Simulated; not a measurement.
**Hf3AlN: further runs on a relaxed guess**

Aim: for this structure of Hf3AlN, see whether it has a gap, which orbitals make up the states near it and how charge is shared.

Program: an electronic-structure code. Level of theory: DFT PBE, scalar-relativistic, plane waves, PAW. These are calculated values, not measurements.

1 further run of the same task is left out (set aside as unsound or not needed).

## Step 1: Starting point

Symmetry: P-6m2, No. 187, hexagonal system. Conventional cell: a = 5.912 Å, b = 5.912 Å, c = 2.940 Å, α = 90.00°, β = 90.00°, γ = 120.00°. Around Hf (site symmetry mm2) lie 2 N at 2.25 Å. Al (site symmetry -6m2) is surrounded by 2 Al at 2.94 Å and 12 Hf at 3.30 Å. N (site symmetry -6m2) has 6 Hf at 2.25 Å as nearest neighbours.

Structure file:

```cif
data_structure
_symmetry_space_group_name_H-M 'P 1'
_symmetry_Int_Tables_number 1
_cell_length_a 5.9123
_cell_length_b 5.9123
_cell_length_c 2.9404
_cell_angle_alpha 90.000
_cell_angle_beta 90.000
_cell_angle_gamma 120.000
_cell_volume 89.01
loop_
_atom_site_label
_atom_site_type_symbol
_atom_site_fract_x
_atom_site_fract_y
_atom_site_fract_z
_atom_site_occupancy
Hf1 Hf 0.83305 0.16695 0.00000 1
Hf2 Hf 0.83305 0.66611 0.00000 1
Hf3 Hf 0.33389 0.16695 0.00000 1
Al1 Al 0.33333 0.66667 0.50000 1
N1 N 0.66667 0.33333 0.50000 1
```

The cell was relaxed beforehand at this level, from a generated guess; it needn't be the stable form of this composition. At a tolerance of 0.05 Å it has space group P-6m2 (No. 187); it has 17.80 Å³/atom, an uncorrected energy of -0.33 eV/atom over the elements.

## Step 2: Electronic structure at the relaxed geometry

input.yaml

```yaml
crystal:
  lattice:
    - [5.9123126518, 0.0, 0.0]
    - [-2.9561563259, 5.1202129515, 0.0]
    - [0.0, 0.0, 2.9403784221]
  atoms:
    - { symbol: Hf, position: [0.8330535695, 0.1669464305, 0.0] }
    - { symbol: Hf, position: [0.8330535695, 0.666107139, 0.0] }
    - { symbol: Hf, position: [0.333892861, 0.1669464305, 0.0] }
    - { symbol: Al, position: [0.3333333333, 0.6666666667, 0.5] }
    - { symbol: "N", position: [0.6666666667, 0.3333333333, 0.5] }
basis:
  ecutwfc: 420
kpoints:
  mp_grid: { grid: [6, 6, 12] }
  band_path:
    path:
      - [[0.0, 0.0, 0.0], [0.5, 0.0, 0.0], [0.33333333, 0.33333333, 0.0], [0.0, 0.0, 0.0], [0.0, 0.0, 0.5], [0.5, 0.0, 0.5], [0.33333333, 0.33333333, 0.5], [0.0, 0.0, 0.5]]
      - [[0.5, 0.0, 0.5], [0.5, 0.0, 0.0]]
      - [[0.33333333, 0.33333333, 0.5], [0.33333333, 0.33333333, 0.0]]
    npoints: 14
hamiltonian:
  xc: pbe
scf:
  occupations: { method: gaussian, width: 0.1 }
  n_extra_bands: 12
output:
  forces: true
  stress: true
  eigenvalues: true
  populations: true
  dos: { projected: true, de: 0.02, nscf_kmesh: { grid: [8, 8, 15] } }
  bader: true
  write_density: true
  write_potential: true
  elf: true
  volumetric_format: npy
```

Started as:

```
> dft run input.yaml --threads 1 --pin off --max-ram 2560MiB --backend cpu --events-out ev --progress --plain --runs-dir out
```

What it wrote:

```text
Warning: RAYON_NUM_THREADS=1 ignored (pool sized by the plan → 1); use --threads N
scf.n_extra_bands = 12 over 43 filled bands (N_el = 86.0): the run solves 55 bands
Engine: dft, aarch64-unknown-linux-gnu
Pseudopotentials: kind: paw
Pseudopotential: Hf, paw, valence charge 26, recommended cutoff 420 eV (normal), Hf.paw
Pseudopotential: Al, paw, valence charge 3, recommended cutoff 420 eV (normal), Al.paw
Pseudopotential: N, paw, valence charge 5, recommended cutoff 420 eV (normal), N.paw
Functional definition: PBE
  parameter kappa = 0.804
  parameter beta = 0.06672455060314922
  exchange = pbe_x(kappa = kappa, mu = beta*pi^2/3)
  correlation = pbe_c(beta = beta)
Crystal: 5 atoms, lattice volume = 89.012 Å³
Basis set: ecut = 420 eV, 1713 PW (Γ), exchange–correlation on 80×80×40 points (8 copies of the dense FFT grid, shifted against one another)
Bands: 55, of which v1, the nominal top of the filled ones, is band 43 counted from 1 (42 counted from 0)
Symmetry: 12 space group operations
Space group: P-6m2 (ITA 187), of the structure as read, at distance tolerance 4.5e-5 Å
k-points: 49 of 432 (time reversal used)
Non-local potential: Hf, projectors of the file, l = 0: 3, l = 1: 2, l = 2: 2, l = 3: 3
Non-local potential: Al, projectors of the file, l = 0: 2, l = 1: 2, l = 2: 1
Non-local potential: N, projectors of the file, l = 0: 2, l = 1: 2, l = 2: 1
PAW form: soft (Blöchl's): semilocal exchange-correlation on the pseudo side does not see the compensation charge
PAW one-centre angular grid: Hf, 590 points (default); XC on 64 Gauss nodes
PAW one-centre angular grid: Al, 110 points (default); XC on 64 Gauss nodes
PAW one-centre angular grid: N, 110 points (default); XC on 64 Gauss nodes
Initial density: superposition of atomic densities (neutral atoms: chi_scale 0, normalization atom), corrected by the library's trained network
Initial wavefunctions: pseudopotential atomic-orbital guess
Functional: x = pbe(κ = 0.804, μ = 0.2195149727645171), c = pbe(β = 0.06672455060314922)
SCF iter   1: F=—  HF=-48087.295454 eV  |F-HF|=—  |Δ(HF+E_count)|=         —  Δρ=6.98e-3  dr2=5.95e-2  ethr=1.77e-3  ⟨swp⟩=5.3  Hψ=8662  notcnv=0  defer=65
preconditioner: auto → Kerker (q_TF=auto, 2.713 Å⁻¹)  [metal: Δε(μ)=0.033 eV  Ē_g=17.520 eV  σ=0.100 eV  W_gap=0.18  n_scr=32 (ndim 8)  ℏωp=35.2 eV  f_vac=0.000  D(μ)=3.00/eV (n_scr^D=32)]
SCF iter   2: F=—  HF=-48087.287675 eV  |F-HF|=—  |Δ(HF+E_count)|=   7.78e-3  Δρ=4.13e-3  dr2=2.28e-2  ethr=6.91e-5  ⟨swp⟩=1.7  Hψ=3214  notcnv=0  defer=74
SCF iter   3: F=—  HF=-48087.283249 eV  |F-HF|=—  |Δ(HF+E_count)|=   4.43e-3  Δρ=1.38e-3  dr2=3.34e-3  ethr=2.65e-5  ⟨swp⟩=2.0  Hψ=4014  notcnv=0  defer=74
SCF iter   4: F=—  HF=-48087.282658 eV  |F-HF|=—  |Δ(HF+E_count)|=   5.92e-4  Δρ=4.00e-4  dr2=1.85e-4  ethr=3.89e-6  ⟨swp⟩=2.0  Hψ=4017  notcnv=0  defer=74
SCF iter   5: F=—  HF=-48087.282639 eV  |F-HF|=—  |Δ(HF+E_count)|=   1.91e-5  Δρ=1.14e-4  dr2=1.20e-5  ethr=2.16e-7  ⟨swp⟩=2.1  Hψ=4430  notcnv=0  defer=74
SCF iter   6: F=—  HF=-48087.282701 eV  |F-HF|=—  |Δ(HF+E_count)|=   6.26e-5  Δρ=6.78e-5  dr2=3.79e-6  ethr=1.39e-8  ⟨swp⟩=2.4  Hψ=4703  notcnv=0  defer=74
SCF iter   7: F=—  HF=-48087.282699 eV  |F-HF|=—  |Δ(HF+E_count)|=   2.23e-6  Δρ=2.00e-5  dr2=4.27e-7  ethr=4.40e-9  ⟨swp⟩=2.0  Hψ=4579  notcnv=0  defer=74
SCF iter   8: F=-48087.282699 eV  HF=-48087.282699 eV  |F-HF|=2.96e-8  |Δ(HF+E_count)|=   1.76e-7  Δρ=5.27e-6  dr2=2.92e-8  ethr=1.16e-10  ⟨swp⟩=16.1  Hψ=22766  notcnv=0
SCF 1 converged in 8 iterations: F = -48087.282699 eV  dr2 = 2.92e-8
NSCF: frozen V_eff on 129 k-points
NSCF: frozen V_eff on 80 k-points
SCF converged after 8 iterations
Free energy (F): -48087.282699 eV
Harris-Foulkes:  -48087.282699 eV  (|F-HF|=2.96e-8)
Internal energy: -48087.267929 eV  (E = F + TS)
E sigma→0 (E₀):  -48087.275314 eV
Entropy (-TS):   -0.014770 eV (-2.954 meV/atom)
Fermi energy:    17.117356 eV
--- Per-component energies (eV) ---
  E_band       = -23.312506
  E_kinetic    = 1429.969230
  E_local      = -19004.881626  (includes V_loc(G=0)·N_el)
  E_nonlocal   = -3677.364243
  E_hartree    = 8945.202563
  E_xc         = -1000.912794
  E_vxc        = -905.456340  (∫ρ·V_xc dr)
  E_paw        = -21377.862505  (= ΣΔE_a)
  E_vpaw       = 4244.017575  (= ΣTr[D̂ρ^β])
  E_aug_tail   = 0.000090  (compensation charges beyond the density's cutoff)
  E_ewald      = -13401.418645
  E_smearing   = -0.014770  (= −TS)
  E_closure    = 0.000000  (closes the sum)
  Σ components = -48087.282699   (vs F -48087.282699, Δ=0.00e0)
--- Forces (eV/Å), atoms counted from 1 ---
  atom   1  Hf    -0.00455826     0.00263171     0.00000000
  atom   2  Hf     0.00000000    -0.00526343     0.00000000
  atom   3  Hf     0.00455826     0.00263171     0.00000000
  atom   4  Al    -0.00000000    -0.00000000     0.00000000
  atom   5  N      0.00000000     0.00000000     0.00000000
  max |Σ_I F_I| component: 6.01e-17 eV/Å
--- Stress (GPa, compression-positive) ---
       -0.011443       0.000000      -0.000000
        0.000000      -0.011443      -0.000000
       -0.000000      -0.000000      -0.023083
  P = ⅓ Tr σ = -0.0153 GPa (-0.153 kbar)
--- Band table (eV; the first three rows and the last of 49) ---
  k-point 0: bands = ["-44.6748", "-44.5976", "-44.5976", "-14.1397", "-13.6588", "-13.6588", "-13.1167", "-12.9894", "-12.9467", "-12.9467", "-12.8602", "-12.8602", "1.8473", "5.3816", "5.3878", "5.3878", "5.3914", "5.3969", "5.3969", "5.4136", "5.4279", "5.4279", "5.4365", "5.4365", "5.4439", "5.4439", "5.4485", "5.4639", "5.4639", "5.4675", "5.4713", "5.4939", "5.5204", "5.5204", "9.7706", "11.4250", "11.4250", "13.2664", "14.5124", "15.2644", "15.5011", "15.5011", "16.1899", "16.1899", "18.4113", "18.4113", "20.3409", "20.4527", "20.4527", "21.2855", "21.2855", "22.8475", "22.9454", "23.1727", "23.1727"]
  k-point 1: bands = ["-44.6712", "-44.5941", "-44.5941", "-14.1274", "-13.6511", "-13.6511", "-13.1113", "-13.0567", "-12.9426", "-12.9426", "-12.9180", "-12.9180", "1.8894", "5.3788", "5.3911", "5.3911", "5.3941", "5.3976", "5.3976", "5.4166", "5.4255", "5.4255", "5.4337", "5.4337", "5.4479", "5.4479", "5.4543", "5.4615", "5.4650", "5.4650", "5.4706", "5.4943", "5.5145", "5.5145", "9.8733", "11.5415", "11.5415", "12.7090", "15.1033", "15.4589", "15.4589", "15.4602", "16.3101", "16.3101", "18.4360", "18.4360", "20.3069", "20.3069", "20.3661", "21.3358", "21.3358", "22.3843", "22.5428", "23.2332", "23.2332"]
  k-point 2: bands = ["-44.6611", "-44.5845", "-44.5845", "-14.0936", "-13.6300", "-13.6300", "-13.2366", "-13.0966", "-13.0808", "-13.0808", "-12.9237", "-12.9237", "1.9940", "5.3739", "5.3972", "5.3972", "5.4011", "5.4017", "5.4017", "5.4197", "5.4197", "5.4248", "5.4274", "5.4274", "5.4438", "5.4549", "5.4549", "5.4687", "5.4705", "5.4705", "5.4719", "5.4956", "5.4999", "5.4999", "10.1588", "11.8135", "11.8135", "11.9536", "15.3629", "15.3629", "15.7477", "16.1687", "16.5915", "16.5915", "18.6159", "18.6159", "20.1959", "20.1959", "20.3300", "21.1776", "21.1776", "21.6230", "21.6669", "22.4639", "23.5036"]
  k-point 48: bands = ["-44.5844", "-44.5804", "-44.5448", "-13.8547", "-13.7786", "-13.7008", "-13.5697", "-13.5012", "-13.4271", "-13.1826", "-13.1706", "-12.9840", "2.2926", "5.3909", "5.3941", "5.3968", "5.4021", "5.4021", "5.4044", "5.4081", "5.4209", "5.4361", "5.4362", "5.4387", "5.4393", "5.4492", "5.4530", "5.4577", "5.4644", "5.4651", "5.4877", "5.4879", "5.5074", "5.5377", "11.0011", "11.8570", "12.0707", "14.2505", "14.7457", "15.3688", "15.9283", "16.1787", "16.8108", "17.6451", "17.7618", "18.3227", "19.9021", "20.2159", "20.2218", "20.2346", "21.4940", "21.5440", "22.2429", "22.2641", "23.0599"]
--- Löwdin populations: 5 sites ---
  site symbol       q [e]
     0     Hf     25.6381
     1     Hf     25.6381
     2     Hf     25.6381
     3     Al      3.2881
     4      N      5.5974
  spilling = 0.002326 (of n_electrons = 86.000000)
--- Bader charges: 5 sites ---
  site symbol  charge [e]  shift [e]
     0     Hf      0.7429     0.0010
     1     Hf      0.7428     0.0010
     2     Hf      0.7429     0.0010
     3     Al     -0.4661     0.0000
     4      N     -1.7624     0.0029
  estimated error of the sums over rays = 5.6e-4 e
```

Wall time 2.2 min (1 thread of Arm Neoverse V2, shared host); peak memory 0.6 GiB.

Per atom:

```csv
atom,Löwdin electrons,Bader charge (e),Bader volume (Å³)
Hf1,25.64,+0.74,18.5
Hf2,25.64,+0.74,18.5
Hf3,25.64,+0.74,18.5
Al4,3.29,-0.47,22.2
N5,5.60,-1.76,11.2
```

The Löwdin counts miss 0.20 of the 86 electrons, which the atomic orbitals do not span, so they are no charges.

bands.tsv at the labelled points (eV, zero at the Fermi level; the bands nearest the Fermi level):

| point | band 41 | band 42 | band 43 | band 44 | band 45 | band 46 | band 47 | band 48 |
| --- | --- | --- | --- | --- | --- | --- | --- | --- |
| Γ | -1.62 | -1.62 | -0.93 | -0.93 | 1.29 | 1.29 | 3.22 | 3.33 |
| M | -1.83 | -1.35 | -0.60 | -0.41 | 1.28 | 1.95 | 2.43 | 3.24 |
| K | -1.51 | -0.97 | -0.92 | -0.60 | 1.28 | 2.03 | 3.38 | 3.50 |
| Γ | -1.62 | -1.62 | -0.93 | -0.93 | 1.29 | 1.29 | 3.22 | 3.33 |
| A | -1.07 | -0.72 | -0.72 | -0.26 | 1.42 | 2.25 | 3.60 | 3.60 |
| L | -1.27 | -1.01 | 0.36 | 0.59 | 1.14 | 1.15 | 1.78 | 2.31 |
| H | -1.19 | -0.94 | -0.31 | 0.53 | 0.64 | 1.21 | 2.79 | 3.10 |
| A | -1.07 | -0.72 | -0.72 | -0.26 | 1.42 | 2.25 | 3.60 | 3.60 |
| L | -1.27 | -1.01 | 0.36 | 0.59 | 1.14 | 1.15 | 1.78 | 2.31 |
| M | -1.83 | -1.35 | -0.60 | -0.41 | 1.28 | 1.95 | 2.43 | 3.24 |
| H | -1.19 | -0.94 | -0.31 | 0.53 | 0.64 | 1.21 | 2.79 | 3.10 |
| K | -1.51 | -0.97 | -0.92 | -0.60 | 1.28 | 2.03 | 3.38 | 3.50 |

States per cell in windows of 1 eV, from dos.tsv and pdos.tsv (zero at the Fermi level):

```csv
from,to,total,Hf 6s,Hf 5d,Al 3s,Al 3p,N 2p
-7,-6,1.60,0.29,0.34,0.27,0.12,0.51
-6,-5,3.17,0.27,0.99,0.18,0.19,1.43
-5,-4,2.12,0.07,0.67,0.11,0.14,1.08
-4,-3,1.31,0.12,0.41,0.11,0.27,0.35
-3,-2,1.82,0.30,0.70,0.08,0.47,0.19
-2,-1,3.90,0.28,2.45,0.03,0.76,0.24
-1,0,3.74,0.13,3.06,0.02,0.26,0.16
0,1,2.51,0.11,1.97,0.07,0.11,0.13
1,2,3.97,0.22,2.92,0.11,0.25,0.25
2,3,3.09,0.19,2.20,0.21,0.19,0.06
3,4,4.49,0.24,3.23,0.29,0.30,0.08
4,5,4.44,0.19,3.18,0.12,0.31,0.17
```

The solved bands begin to run out at 5.6 eV, so nothing above is shown.

A further 68 or so states lie below the table's range.

Density in a lattice plane of the grid's cell (edges 5.91 and 2.94 Å, at 0.666 of the third edge), which holds Hf and Al.

Values in e/Å³, 6 rows by 12 columns:
```
 0.37  0.15  0.16  0.18  0.18  0.18  0.16  0.15  0.38  4.89 13.17  4.83
 0.16  0.15  0.19  0.15  0.09  0.15  0.19  0.15  0.16  0.43  0.86  0.43
 0.14  0.15  0.19  0.10  0.06  0.10  0.19  0.15  0.14  0.20  0.27  0.20
 0.16  0.15  0.19  0.15  0.09  0.15  0.19  0.15  0.16  0.43  0.86  0.43
 0.37  0.15  0.16  0.18  0.18  0.18  0.16  0.15  0.38  4.89 13.17  4.83
 0.73  0.16  0.14  0.16  0.17  0.16  0.14  0.16  0.74 13.08 35.39 12.90
```
Columns run along the first of these edges and rows up along the second, over one cell in 12 and 6 even steps from the bottom left corner. Atoms in the plane (fractional): Hf at (0.83, 0.00), Al at (0.33, 0.50).

ELF in the same plane.

Ten even steps from ' ' (0.05) to '@' (0.83):
```
::..::==******************==::..::**@@@@@@@@@@**
  ..--++**##**++==++**##**++--..  --##@@@@@@**--
  ::==**##**--..  ..==**##**==::  ..::++++++::..
..--**####++    ..    ++####**--......::::::....
::==**####==  ..--..  ==####**==::::::::::::::::
..--**####++    ..    ++####**--......::::::....
  ::==**##**--..  ..==**##**==::  ..::++++++::..
  ..--++**##**++==++**##**++--..  --##@@@@@@**--
::..::==******************==::..::**@@@@@@@@@@**
--..::==++**************++==::..--##@@@@@@@@@@##
```
Columns run along the first of these edges and rows up along the second, over one cell in 24 and 10 even steps from the bottom left corner. Atoms in the plane (fractional): Hf at (0.83, 0.00), Al at (0.33, 0.50).

Both are smooth fields of the valence electrons: close to the nuclei they are not physical.

The highest ELF values outside the cores: 0.82 in the shell around N, 0.7 Å from N; 0.77 beside Al, off the lines to its neighbours, 1.2 Å from Al; 0.63 between the atoms, 2.2 Å from Hf.

## Step 3: Changed: xc revpbe

input.yaml

```yaml
crystal:
  lattice:
    - [5.9123126518, 0.0, 0.0]
    - [-2.9561563259, 5.1202129515, 0.0]
    - [0.0, 0.0, 2.9403784221]
  atoms:
    - { symbol: Hf, position: [0.8330535695, 0.1669464305, 0.0] }
    - { symbol: Hf, position: [0.8330535695, 0.666107139, 0.0] }
    - { symbol: Hf, position: [0.333892861, 0.1669464305, 0.0] }
    - { symbol: Al, position: [0.3333333333, 0.6666666667, 0.5] }
    - { symbol: "N", position: [0.6666666667, 0.3333333333, 0.5] }
basis:
  ecutwfc: 420
kpoints:
  mp_grid: { grid: [6, 6, 12] }
hamiltonian:
  xc: revpbe
scf:
  occupations: { method: gaussian, width: 0.1 }
output:
  forces: true
  eigenvalues: true
  stress: true
```

Started as:

```
> dft run input.yaml --threads 1 --pin off --max-ram 2560MiB --backend cpu --events-out ev --progress --plain --runs-dir out
```

What it wrote (excerpt; [...] marks lines left out):

```text
Warning: RAYON_NUM_THREADS=1 ignored (pool sized by the plan → 1); use --threads N
[...]
[... 4 set-up lines as earlier in the session ...]
Functional definition: revPBE
[...]
Crystal: 5 atoms, lattice volume = 89.012 Å³
Basis set: ecut = 420 eV, 1713 PW (Γ), exchange–correlation on 80×80×40 points (8 copies of the dense FFT grid, shifted against one another)
Bands: 52, of which v1, the nominal top of the filled ones, is band 43 counted from 1 (42 counted from 0)
[... 2 set-up lines as earlier in the session ...]
k-points: 49 of 432 (time reversal used)
[...]
SCF iter   1: F=—  HF=-48116.920618 eV  |F-HF|=—  |Δ(HF+E_count)|=         —  Δρ=7.10e-3  dr2=5.79e-2  ethr=1.77e-3  ⟨swp⟩=5.9  Hψ=8022  notcnv=0  defer=13
[...]
SCF iter   8: F=-48116.909874 eV  HF=-48116.909874 eV  |F-HF|=3.13e-8  |Δ(HF+E_count)|=   1.49e-8  Δρ=6.19e-6  dr2=4.01e-8  ethr=1.16e-10  ⟨swp⟩=11.3  Hψ=12605  notcnv=0
[...]
SCF converged after 8 iterations
Free energy (F): -48116.909874 eV
[...]
E sigma→0 (E₀):  -48116.902575 eV
Entropy (-TS):   -0.014598 eV (-2.920 meV/atom)
Fermi energy:    17.201699 eV
[...]
--- Forces (eV/Å), atoms counted from 1 ---
  atom   1  Hf     0.04750612    -0.02742767     0.00000000
  atom   2  Hf     0.00000000     0.05485534     0.00000000
  atom   3  Hf    -0.04750612    -0.02742767     0.00000000
  atom   4  Al    -0.00000000    -0.00000000     0.00000000
  atom   5  N      0.00000000     0.00000000     0.00000000
[...]
--- Stress (GPa, compression-positive) ---
        1.955053       0.000000      -0.000000
        0.000000       1.955053      -0.000000
       -0.000000      -0.000000       2.107430
  P = ⅓ Tr σ = 2.0058 GPa (20.058 kbar)
--- Band table (eV; the first three rows and the last of 49) ---
[...]
```

Wall time 23 s (1 thread of Arm Neoverse V2, shared host); peak memory 0.42 GiB.

```csv
run,ending,energy change,pressure (GPa),gap (eV),force (eV/Å),cycles,time
step 2,converged,-,0.0,0.00,0.01,8,2.2 min
variant,converged,not comparable,2.0,0.00,0.05,8,23 s
```

A change of functional puts the total energy on another scale; the pressure goes from 0.0 to 2.0 GPa and the largest force goes from 0.01 to 0.05 eV/Å. At this fixed cell a higher pressure means that this functional prefers a larger volume than the reference.

## Step 4: Outcome

```
                 quantity                          value
                      gap                   none (metal)
states at the Fermi level           3.07 per eV per cell
            Bader charges  Hf +0.74, Al -0.47, N -1.76 e
```

What this shows: It comes out metallic. Of the projected weight within 0.25 eV of the Fermi level, the largest part is Hf 5d (83 %). Bader charges reach 1.8 e, so charge transfer in this metal is strong. These runs have no spin-orbit coupling; with Hf it would split and shift bands.
